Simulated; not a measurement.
# Energy ranking of Ti2As2Se structures

Computed with DFT PBE, scalar-relativistic, plane waves, PAW. All cells share a 420 eV cutoff and Γ-centred k meshes spaced at most about 0.3 Å⁻¹ (about 0.25 or finer for metals, 2π included). No spin polarisation.

Formation energies are uncorrected and refer to the elements' standard structures at the same level.

These are static total energies at zero pressure. Larger cells and other orderings weren't all tried, so the list isn't exhaustive. Weakly bound directions are ill-defined at this level, which has no dispersion term (P3m1), and this can change margins and order among such cells. The reference forms of As and Se are held partly by dispersion forces, which this level lacks.

Invented guesses were relaxed alike, and ends that match in structure were merged. ΔE counts from the first row. Coordination counts As or Se atoms around Ti (for each partner element, those within 1.25 times its shortest distance or 1.15 times the sum of covalent radii, where it is the nearest in units of that sum or under 1.3). The ends were matched against large subsets of the Crystallography Open Database and the Materials Project, so a missing match doesn't prove that a structure is unreported.

| # | reached from | type and space group | atoms | Å³/atom | coordination | ΔE (meV/atom) | gap on mesh (eV) | in databases |
| --- | --- | --- | --- | --- | --- | --- | --- | --- |
| 1 | Ce2MgCu2 type (P4/mbm) | P4/mbm (No. 127) | 10 | 17.4 | Ti 8 | 0 | 0.00 | no match |
| 2 | Mg2ZnP2 type (P3m1) | P3m1 (No. 156) | 5 | 20.6 | Ti 6 | 50 | 0.00 | no match |
| 3 | a cell proposed by chemical analogy | R-3m (No. 166) | 5 | 19.7 | Ti 6 | 121 | 0.00 | no match |

The lowest: Space group P4/mbm (No. 127), tetragonal, a = 7.082 Å, c = 3.461 Å. Ti has 2 Se at 2.67 Å and 6 As at 2.70 Å; around As lie 6 Ti at 2.70 Å, 1 As at 2.72 Å and 4 Se at 3.25 Å; Se has 4 Ti at 2.67 Å, 8 As at 3.25 Å and 2 Se at 3.46 Å. Its energy over the elements is −0.73 eV/atom. Whether it is stable depends on the other phases of the system, which aren't compared here. An observed structure of this formula, if there is one, may be missing.

```
Ti As Se
1.0
     7.08156    0.00000    0.00000
     0.00000    7.08156    0.00000
     0.00000    0.00000    3.46063
Ti As Se
4 4 2
Cartesian
  1.1092 4.6500 0.0000
  4.6500 5.9724 0.0000
  5.9724 2.4316 0.0000
  2.4316 1.1092 0.0000
  2.5791 6.1199 1.7303
  6.1199 4.5024 1.7303
  0.9616 2.5791 1.7303
  4.5024 0.9616 1.7303
  3.5408 3.5408 0.0000
  0.0000 0.0000 0.0000
```

The second: Space group P3m1 (No. 156), trigonal, a = 3.581 Å, c = 9.292 Å. Ti on its first site has 3 Se at 2.57 Å and 3 As at 2.63 Å; Ti on its second site is surrounded by 6 As at 2.54–2.61 Å; As on its first site is surrounded by 6 Ti at 2.61–2.63 Å; Se is surrounded by 3 Ti at 2.57 Å; 1 more site not described. Counting As or Se atoms around Ti, the first has Ti 8 and the second has Ti 6. Cells relaxed within their symmetry can be saddle points.

```cif
data_structure
_symmetry_space_group_name_H-M 'P3m1'
_symmetry_Int_Tables_number 156
_cell_length_a 3.5812
_cell_length_b 3.5812
_cell_length_c 9.2920
_cell_angle_alpha 90.000
_cell_angle_beta 90.000
_cell_angle_gamma 120.000
_cell_volume 103.20
loop_
_atom_site_label
_atom_site_type_symbol
_atom_site_symmetry_multiplicity
_atom_site_Wyckoff_symbol
_atom_site_fract_x
_atom_site_fract_y
_atom_site_fract_z
_atom_site_occupancy
Ti1 Ti 1 c 0.66667 0.33333 0.62805 1
Ti2 Ti 1 b 0.33333 0.66667 0.97345 1
As1 As 1 a 0.00000 0.00000 0.80256 1
As2 As 1 c 0.66667 0.33333 0.13283 1
Se1 Se 1 a 0.00000 0.00000 0.46311 1
```

Some candidate types were left out of the draw beforehand, so a known form may be missing.
